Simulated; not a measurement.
All numbers below come from DFT PBE, scalar-relativistic, plane waves, PAW. Settings: cutoff 420 eV, Γ-centred meshes spaced at most about 0.3 Å⁻¹, and about 0.25 Å⁻¹ or finer for metals (2π included), Gaussian smearing. No spin polarisation.

These are static total energies at zero pressure.

Two forms of Ta3H were relaxed alike.

1.

```
CELL_PARAMETERS angstrom
4.83741 0.00000 0.00000
-2.41870 4.18932 0.00000
0.00000 0.00000 6.01554
ATOMIC_POSITIONS crystal
Ta 0.00000 0.00000 0.25000
Ta 0.00000 0.00000 0.75000
Ta 0.33333 0.66667 0.53543
Ta 0.66667 0.33333 0.03543
Ta 0.33333 0.66667 0.96457
Ta 0.66667 0.33333 0.46457
H 0.33333 0.66667 0.25000
H 0.66667 0.33333 0.75000
```

2.

```
CELL_PARAMETERS angstrom
0.00000 3.18019 3.18019
3.18019 0.00000 3.18019
3.18019 3.18019 0.00000
ATOMIC_POSITIONS crystal
Ta 0.25000 0.25000 0.25000
Ta 0.75000 0.75000 0.75000
Ta 0.50000 0.50000 0.50000
H 0.00000 0.00000 0.00000
```

Question: Which would you expect to be lower, and how large is the difference?

Answer: Cell 1 is lower, by 0.39 eV/atom. Cell 1 has space group P6_3/mmc (No. 194), 15.2 Å³/atom and no gap on its mesh; cell 2 has the BiF3 (D0_3) type, space group Fm-3m (No. 225), 16.1 Å³/atom and no gap. Counting Ta atoms around H (those within 1.25 times the shortest such distance or 1.15 times the sum of covalent radii, 1.27 where that leaves under three; a plus sign parts nearer from farther groups), cell 1 has H 2 and cell 2 has H 8+6. The denser one is the lower, and pressure would at first widen the difference. Even the lower one lies +0.54 eV/atom against the reference forms of the elements (uncorrected), so neither is stable at this level. In cell 1, around Ta on a site of symmetry -6m2 lie 3 H at 2.79 Å, 8 Ta at 3.01–3.08 Å and 6 Ta at 3.28 Å; around Ta on a site of symmetry 3m lie 1 H at 1.72 Å, 1 Ta at 2.58 Å, 3 Ta at 2.83 Å, 3 H at 3.08 Å, 3 Ta at 3.08 Å, 3 Ta at 3.28 Å and 1 Ta at 3.43 Å; H is surrounded by 2 Ta at 1.72 Å and 3 Ta at 2.79 Å. In cell 2, Ta on a site of symmetry -43m has 4 H at 2.75 Å, 4 Ta at 2.75 Å and 6 Ta at 3.18 Å; Ta on a site of symmetry m-3m is surrounded by 8 Ta at 2.75 Å and 6 H at 3.18 Å; around H lie 8 Ta at 2.75 Å and 6 Ta at 3.18 Å. Both come from invented guesses. The lowest form computed isn't among them: it has space group P4/mmm (No. 123), 14.7 Å³/atom and lies 161 meV/atom below the best shown.

Spin–orbit coupling, which can matter for Ta, is left out. With hydrogen, zero-point motion can shift such differences by 10 meV/atom or more. Cells relaxed within their symmetry can be saddle points. Some candidate types were left out of the draw beforehand, so a known form may be missing.
